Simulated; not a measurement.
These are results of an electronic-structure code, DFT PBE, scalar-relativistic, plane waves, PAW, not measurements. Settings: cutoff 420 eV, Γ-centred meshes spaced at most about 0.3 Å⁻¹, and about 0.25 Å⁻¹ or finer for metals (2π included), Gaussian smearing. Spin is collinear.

Temperature and zero-point effects are left out.

Two forms of Mn₄Ga were relaxed alike.

A. (opposed moments near 1.1 μB on the magnetic atoms, averaged by element; signs in the order of the file + + 0 − −)

```yaml
crystal:
  lattice:
    - [1.28457, 0.74164, 10.24004]
    - [-1.28457, 0.74164, 10.24004]
    - [0.00000, -1.48329, 10.24004]
  atoms:
    - { symbol: Mn, position: [0.20046, 0.20046, 0.20046] }
    - { symbol: Mn, position: [0.40351, 0.40351, 0.40351] }
    - { symbol: Ga, position: [0.00000, 0.00000, 0.00000] }
    - { symbol: Mn, position: [0.59649, 0.59649, 0.59649] }
    - { symbol: Mn, position: [0.79954, 0.79954, 0.79954] }
```

B. (parallel moments up to 3.5 μB, with smaller opposite ones on Mn)

```yaml
crystal:
  lattice:
    - [3.64483, 0.00000, 0.00000]
    - [-1.82241, 3.15651, 0.00000]
    - [0.00000, 0.00000, 8.24577]
  atoms:
    - { symbol: Mn, position: [0.00000, 0.00000, 0.19245] }
    - { symbol: Mn, position: [0.00000, 0.00000, 0.80754] }
    - { symbol: Ga, position: [0.00000, 0.00000, 0.50000] }
    - { symbol: Mn, position: [0.33333, 0.66667, 0.00000] }
    - { symbol: Mn, position: [0.66667, 0.33333, 0.00000] }
```

Task: Which is lower in energy, and by how much?

Result: A is lower, by 0.64 eV/atom. A has Mn and Ga ordered on fcc sites, space group R-3m (No. 166), 11.7 Å³/atom and no gap on its mesh; B has space group P6/mmm (No. 191), 19.0 Å³/atom and no gap. Counting all near atoms (those within 1.25 times the shortest distance at each site; a slash parts the counts of unlike sites), A has Mn 12, Ga 12 and B has Mn 3/7, Ga 2. Their magnetic states differ too, which can make part of the margin. The denser one is the lower, and pressure would at first widen the difference. Even the lower one lies +0.12 eV/atom against the reference forms of the elements (uncorrected), so neither is stable at this level. Origin: A, reached from a Materials Project cell; B, invented. The lowest form computed isn't among them: it has Mn and Ga ordered on fcc sites, space group I4/m (No. 87), 12.1 Å³/atom and lies 119 meV/atom below the best shown.

Another magnetic order may lie lower. Cells relaxed within their symmetry can be saddle points. Some candidate types were left out of the draw beforehand, so a known form may be missing.
